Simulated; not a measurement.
# What DFT gives for KAlGe

```
Al Ge K
1.0
     4.62030    0.00000    0.00000
     0.00000    4.62030    0.00000
     0.00000    0.00000    8.24503
Al Ge K
2 2 2
Direct
  0.75000 0.25000 0.00000
  0.25000 0.75000 0.00000
  0.25000 0.25000 0.22300
  0.75000 0.75000 0.77700
  0.25000 0.25000 0.62200
  0.75000 0.75000 0.37800
```

Single point with PBE, no spin polarisation. Cutoff 420 eV, PAW datasets, 6×6×3 Γ-centred k mesh, gaussian filling (width 0.1206 eV).

Electronic structure: It is a metal on this mesh, though the bands barely overlap, with about 0.71 states/eV a cell as the mean within 0.25 eV of the Fermi level, mostly Ge p (62 %), Al s (17 %) and Al p (13 %).
Forces: The largest is on Ge3 (and as large on other atoms): 1.76 eV/Å, components (0.00, 0.00, -1.76). It makes 51° with the line to a nearest neighbour, Al1 at 2.95 Å.
Formation energy: -0.03 eV an atom against the elements' usual phases (free molecules for gases, crystals otherwise, with no correction for O₂ or N₂), too near zero to call. Relaxing would lower it.
Charges: Bader charges in e: K +0.70, Al +0.46, Ge -1.16. In the mean K gives up most and Ge takes most.

Origin: a known structure type with other elements, at an estimated volume, so it need not be a known compound. Caveats: atoms or cell far from equilibrium.

The run behind this (6 atoms in its input) took 45 s of wall time on one thread (processor not recorded). The program was a development build.
